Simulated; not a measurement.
Method: DFT PBE, scalar-relativistic, plane waves, PAW. All cells share a 420 eV cutoff and Γ-centred k meshes spaced about 0.3 Å⁻¹ or finer (0.25 for metals, 2π included). No spin polarisation.

All energies are static (0 K, no zero-point motion).

Two forms of Nb₃Te₂Mo were relaxed alike.

A.

```xyz
6
Lattice="3.4281 0.0000 0.0000 0.0000 3.4281 0.0000 0.0000 0.0000 11.3396" Properties=species:S:1:pos:R:3 pbc="T T T"
Nb    0.0000    0.0000    6.6339
Nb    1.7140    1.7140    2.0618
Nb    0.0000    0.0000    3.6188
Te    0.0000    0.0000    0.5134
Te    1.7140    1.7140    8.2200
Mo    1.7140    1.7140    5.1466
```

B.

```xyz
12
Lattice="4.8652 0.0000 0.0000 0.0000 4.8640 0.0000 0.0000 0.0000 11.2510" Properties=species:S:1:pos:R:3 pbc="T T T"
Nb    3.6489    2.4320    0.7535
Nb    1.2163    2.4320   10.4975
Nb    1.2163    0.0000    8.9866
Nb    3.6489    2.4320    8.9687
Nb    3.6489    0.0000    2.2644
Nb    1.2163    2.4320    2.2823
Te    3.6489    0.0000    7.4318
Te    3.6489    2.4320    3.8237
Te    1.2163    2.4320    7.4273
Te    1.2163    0.0000    3.8192
Mo    3.6489    0.0000   10.4887
Mo    1.2163    0.0000    0.7623
```

Question: Which would you expect to be lower, and how large is the difference?

Answer: A is lower, by 8 meV/atom. A has space group P4mm (No. 99), 22.2 Å³/atom and no gap on its mesh; B has space group Pmma (No. 51), 22.2 Å³/atom and no gap. Counting Te atoms around Mo and Nb (those within 1.25 times the shortest such distance or 1.15 times the sum of covalent radii; a slash parts the counts of unlike sites), A and B both have Nb 1/4, Mo 1. Both come from trial cells of a structure search.

The k mesh leaves some 4 meV/atom of noise in the energy of each metallic cell. Weakly bound directions are ill-defined at this level, which has no dispersion term (P4mm, Pmma), and this can change margins and order among such cells. Spin–orbit coupling, which can matter for Te, is left out. Trial moments fell under 0.15 μB along the way in P4mm and Pmma; another start might hold them. With atoms moved at random, A came back. B had no clear such test and can be a saddle point.

Wall time of the runs, where recorded: PBE single point (2 runs, 6 to 12 atoms), 54 s to 2.3 min each on one thread; PBE cell relaxation (2 runs, 6 to 12 atoms), 4.6 to 15 min each on one thread; PBE phonon run, 19 min on 3 threads. They ran on Arm Neoverse V2. Launch command of the longest: `dft run input.yaml --threads 3 --pin off --max-ram 7680MiB --backend cpu --events-out ev --progress --plain --runs-dir out`. This isn't a like-for-like benchmark. The hosts were shared, so the times are rough. The program was a development build.
